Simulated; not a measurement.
Method: DFT PBE, scalar-relativistic, plane waves, PAW. Cutoff 420 eV, Γ-centred 6×6×4 mesh (12-atom cell), Gaussian smearing of 0.02 eV, no spin polarisation.

Formation energies are uncorrected and count from the elements' standard states at the same level.

Question: Propose a candidate for an orthorhombic semiconductor that holds S and 3 more elements, with a gap near 1.4 eV, a formation energy near −0.73 eV/atom and a density near 4.65 g/cm³, in a cell of 12 atoms.

Answer: Zn2CdSeS2, space group Cmc2_1 (No. 36). Zn has 3 S at 2.36–2.37 Å and 1 Se at 2.49 Å; Cd is surrounded by 2 S at 2.57 Å and 2 Se at 2.67 Å; around Se lie 2 Zn at 2.49 Å and 2 Cd at 2.67 Å; S has 3 Zn at 2.36–2.37 Å and 1 Cd at 2.57 Å.

Space group Cmc2_1 (No. 36). a = 12.145 Å, b = 6.954 Å, c = 6.536 Å, α = 90.00°, β = 90.00°, γ = 90.00°
```csv
atom,site,symmetry,x,y,z
Zn,8b,1,0.8242,0.6580,0.5048
Cd,4a,m..,0.0000,0.1829,0.4862
Se,4a,m..,0.0000,0.8088,0.3947
S,8b,1,0.6793,0.8440,0.3673
```

- Volume per atom: 23.00 Å³
- Density: 4.65 g/cm³
- Energy over the elements: −0.734 eV/atom
- Gap on the 6×6×4 mesh of the 12-atom cell: 1.38 eV

The cell was found from a proposed guess, not taken from experiment. Other answers may fit too; this one was computed.

Kohn–Sham gaps at this level usually fall short of measured ones. The reference forms of S and Se are held partly by dispersion forces, which this level lacks. A later test with randomly moved atoms came back to the same energy, though modes that don't fit the test's cell weren't probed.

Time and hardware: of two of the runs behind this (PBE cell relaxation; inputs of 12 atoms), the shorter took 79 s of wall time and the longer 9.8 min, on one thread of Intel Xeon at 2.5 GHz (Skylake/Cascade Lake). Launch command: `dft run input.yaml --threads 1 --pin off --max-ram 2560MiB --backend cpu --events-out ev --progress --plain --runs-dir out`. The hosts were shared with other jobs. The program was a development build.
